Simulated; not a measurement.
An ordered 4-atom cell of LuAlN2 on the rocksalt lattice (R-3m) at its r2SCAN geometry, run at 3 levels of theory. Non-magnetic throughout. Whether this structure exists isn't addressed.

The PBE+SOC input:
```yaml
crystal:
  lattice:
    - [1.5700210858, 0.9064520965, 5.0619872456]
    - [-1.5700210858, 0.9064520965, 5.0619872456]
    - [0.0, -1.8129041931, 5.0619872456]
  atoms:
    - { symbol: Al, position: [1.0, 0.0, 0.0] }
    - { symbol: Lu, position: [0.5, 0.5, 0.5] }
    - { symbol: "N", position: [0.2595166144, 0.2595166144, 0.2595166144] }
    - { symbol: "N", position: [0.7404833856, 0.7404833856, 0.7404833856] }
kpoints:
  mp_grid: { grid: [10, 10, 10] }
  band_path:
    path:
      - [0.0, 0.0, 0.0]
      - [0.5, 0.5, 0.5]
      - [0.8119558605, 0.1880441395, 0.5]
      - [0.5, -0.1880441395, 0.1880441395]
      - [0.5, 0.0, 0.0]
      - [0.3440220698, -0.3440220698, 0.0]
      - [0.6559779302, 0.0, 0.3440220698]
      - [0.5, 0.0, 0.5]
    npoints: 1
hamiltonian:
  xc: pbe
scf:
  occupations: { method: fermi_dirac, width: 0.02 }
  n_extra_bands: 10
magnetization:
  noncollinear: true
  spin_orbit: true
output:
  forces: true
  stress: true
  eigenvalues: true
```

Main results, then, where recorded, the levels near the gap in eV from the Fermi energy (columns number the bands from 0), one row a point of the path (Γ, T, H₂, H₀, L, S₀, S₂, F):
```
Crystal: 4 atoms, lattice volume = 43.224 Å³
Symmetry: 12 space group operations + 12 with time reversal
Magnetic group: BNS 166.98 (UNI 1328)
```
```
Basis set: ecut = 420 eV, 833 PW (Γ), FFT grids on a1−a3, a2−a3, a3
k-points: 116 of 1000
SCF converged after 9 iterations
Free energy (F): -16060.242533 eV
Fermi energy:    15.423413 eV
--- Forces (eV/Å), atoms counted from 1 ---
  atom   1  Al      0.00000      0.00000      0.00000
  atom   2  Lu      0.00000      0.00000      0.00000
  atom   3  N       0.00000      0.00000      0.03144
  atom   4  N       0.00000      0.00000    -0.03144
--- Stress (GPa, compression-positive) ---
        4.174005       0.000000       0.000000
        0.000000       4.174005       0.000000
        0.000000       0.000000       3.336978
  P = ⅓ Tr σ = 3.8950 GPa (38.950 kbar)
```
```tsv
band_28	band_29	band_30	band_31	band_32	band_33	band_34	band_35	band_36	band_37	band_38	band_39	band_40	band_41	band_42	band_43
-2.886	-2.886	-2.865	-2.865	-0.792	-0.792	-0.763	-0.763	-0.288	-0.288	2.555	2.555	3.925	3.925	3.978	3.978
-2.580	-2.580	-2.494	-2.494	-2.464	-2.464	-1.289	-1.289	-1.250	-1.250	2.785	2.785	4.327	4.327	4.440	4.440
-2.971	-2.971	-2.950	-2.950	-2.929	-2.929	-2.117	-2.117	-1.734	-1.734	3.473	3.473	4.392	4.392	6.205	6.205
-2.971	-2.971	-2.950	-2.950	-2.929	-2.929	-2.117	-2.117	-1.734	-1.734	3.473	3.473	4.392	4.392	6.205	6.205
-3.022	-3.022	-2.967	-2.967	-2.934	-2.934	-1.754	-1.754	-1.242	-1.242	1.933	1.933	5.517	5.517	7.002	7.002
-2.967	-2.967	-2.955	-2.955	-2.925	-2.925	-2.288	-2.288	-1.731	-1.731	3.552	3.552	4.720	4.720	5.729	5.729
-2.967	-2.967	-2.955	-2.955	-2.925	-2.925	-2.288	-2.288	-1.731	-1.731	3.552	3.552	4.720	4.720	5.729	5.729
-2.943	-2.943	-2.779	-2.779	-2.755	-2.755	-2.308	-2.308	-1.747	-1.747	0.310	0.310	4.693	4.693	5.809	5.809
```

The PBE+SOC gap is indirect, 0.60 eV (Γ to F), below the direct gap of 2.06 eV at F.

r2SCAN. Against the first input these blocks differ (the band path and keys that only write files left aside):
```yaml
hamiltonian:
  xc: r2scan
scf:
  occupations: { method: fixed }
  n_extra_bands: 5
```
(magnetization left out)

```
Basis set: ecut = 500 eV, 1105 PW (Γ), FFT grids on a1−a3, a2−a3, a3
k-points: 116 of 1000
SCF converged after 8 iterations
Free energy (F): -16059.980032 eV
Fermi energy:    14.938873 eV
--- Forces (eV/Å), atoms counted from 1 ---
  atom   1  Al      0.00000      0.00000      0.00000
  atom   2  Lu      0.00000      0.00000      0.00000
  atom   3  N       0.00000      0.00000    -0.00012
  atom   4  N       0.00000      0.00000      0.00012
--- Stress (GPa, compression-positive) ---
       -0.008490       0.000000       0.000000
        0.000000      -0.008490       0.000000
        0.000000       0.000000       0.006793
  P = ⅓ Tr σ = -0.0034 GPa (-0.034 kbar)
```
```tsv
band_14	band_15	band_16	band_17	band_18	band_19	band_20	band_21
-2.640	-2.640	-0.494	-0.494	0.000	3.454	4.756	4.756
-2.636	-2.215	-2.215	-1.029	-1.029	3.585	5.134	5.134
-3.322	-3.290	-3.238	-1.869	-1.510	4.296	5.195	7.061
-3.322	-3.290	-3.238	-1.869	-1.510	4.296	5.195	7.061
-3.330	-3.319	-3.292	-1.482	-1.017	2.651	6.574	7.980
-3.323	-3.308	-3.243	-2.068	-1.497	4.380	5.533	6.583
-3.323	-3.308	-3.243	-2.068	-1.497	4.380	5.533	6.583
-3.310	-2.540	-2.532	-2.140	-1.559	1.044	5.808	6.820
```

The r2SCAN gap is indirect, 1.04 eV (Γ to F), below the direct gap of 2.60 eV at F. The mean stress is close to zero (0.00 GPa).

HSE06. Against the first input these blocks differ (the band path and keys that only write files left aside):
```yaml
kpoints:
  mp_grid: { grid: [6, 6, 6] }
hamiltonian:
  xc: hse06
scf:
  occupations: { method: fixed }
  n_extra_bands: 5
```
(magnetization left out)

```
Basis set: ecut = 420 eV, 833 PW (Γ), FFT grids on a1−a3, a2−a3, a3
k-points: 32 of 216
Exchange kernel: α = 0.2500, screened, ω = 0.2079 Å⁻¹, Wigner–Seitz truncation, v(0) = 1044.1445 eV·Å³, q-mesh 6×6×6
hybrid outer 1: dexx = +1.931e-2 eV, tail = 6.06e-4 eV
hybrid outer 2: dexx = +2.169e-6 eV, tail = 1.45e-7 eV, Δε = 9.61e-3 eV, ΔF = 1.05e-2 eV/Å
hybrid outer 3: dexx = +7.560e-10 eV, tail = 6.42e-10 eV, Δε = 1.51e-4 eV, ΔF = 6.00e-5 eV/Å
hybrid SCF converged: 3 outer / 14 inner (+5 warm-up)
Free energy (F): -16043.304210 eV
Fermi energy:    14.308568 eV
--- Forces (eV/Å), atoms counted from 1 ---
  atom   1  Al      0.00000      0.00000      0.00000
  atom   2  Lu      0.00000      0.00000      0.00000
  atom   3  N       0.00000      0.00000      0.05463
  atom   4  N       0.00000      0.00000    -0.05463
--- Stress (GPa, compression-positive) ---
        0.781662       0.000000       0.000000
        0.000000       0.781662       0.000000
        0.000000       0.000000       0.042164
  P = ⅓ Tr σ = 0.5352 GPa (5.352 kbar)
```
```tsv
band_14	band_15	band_16	band_17	band_18	band_19	band_20	band_21
-2.645	-2.645	-0.514	-0.514	0.000	4.221	5.760	5.760
-3.673	-2.202	-2.202	-1.100	-1.100	4.431	6.177	6.177
-5.237	-4.625	-4.354	-1.937	-1.512	5.139	6.101	8.143
-5.237	-4.625	-4.354	-1.937	-1.512	5.139	6.101	8.143
-5.207	-4.519	-3.626	-1.535	-1.058	3.496	7.259	8.939
-5.155	-4.476	-4.426	-2.153	-1.501	5.221	6.486	7.557
-5.155	-4.476	-4.426	-2.153	-1.501	5.221	6.486	7.557
-5.035	-2.567	-2.536	-2.403	-1.759	1.748	6.487	7.481
```

HSE06 gives an indirect gap of 1.75 eV, from Γ to F; the least direct gap is 3.51 eV at F. With the atoms held, the mean pressure is +0.5 GPa (compression positive). (The program warns that its thresholds are loose for a hybrid's stress.)

The hybrids run on coarser meshes, which limits their stresses and small splittings of levels.

Totals of different functionals, or with and without spin-orbit coupling, can't be compared.

Only the levels marked +SOC include spin-orbit coupling.

Run times: 6 timed runs behind this (inputs of 4 atoms) needed 5.1 s to 2.1 min of wall time each (median 24 s), on 2 threads (processor not recorded). Among them: PBE band structure, 5.1 s; r2SCAN single point, 10 s; PBE relaxation, 23 s; r2SCAN relaxation, 25 s; HSE06 single point, 2.1 min. Each time covers all that its run computed. The program was a development build.
